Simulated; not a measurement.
Crystal: TiTe.

```
Ti Te
1.0
     0.00000    3.05007    3.05007
     3.05007    0.00000    3.05007
     3.05007    3.05007    0.00000
Ti Te
1 1
Direct
  0.50000 0.50000 0.50000
  0.00000 0.00000 0.00000
```

The cell comes from a database or a generator and needn't be the stable form of this composition.

Base run:

```yaml
Program: an electronic-structure code
Functional: PBE
Potentials_or_basis: built-in PAW
Cutoff: "420 eV (not typed: the program's choice for these potentials)"
k_mesh: 8 × 8 × 8
Occupations: fermi-dirac, width 0.05 eV
Spin: no spin polarisation
Hubbard_terms: Ti d U = 2 eV
```

Its results: band gap on the k mesh none (metal or under the smearing width); pressure -9.3 GPa.

Task: The run is repeated on the same cell with these changes: hubbard terms from Ti d U = 2 eV to none; hubbard projectors from ortho-atomic (the default) to none. What comes out?

Result: Band gap on the k mesh none (metal or under the smearing width); pressure -10.7 GPa.

Caveats: U without spin polarisation on a metal has little footing (some runs); the U is typed as a test and isn't derived for this compound (some runs).

Wall time of the runs with 2 atoms in the input: PBE single point, 1.1 s; PBE+U single point, 2.1 s. They ran on 2 threads of Arm Neoverse V2. This isn't a like-for-like benchmark. The hosts were shared, and the program was a development build.
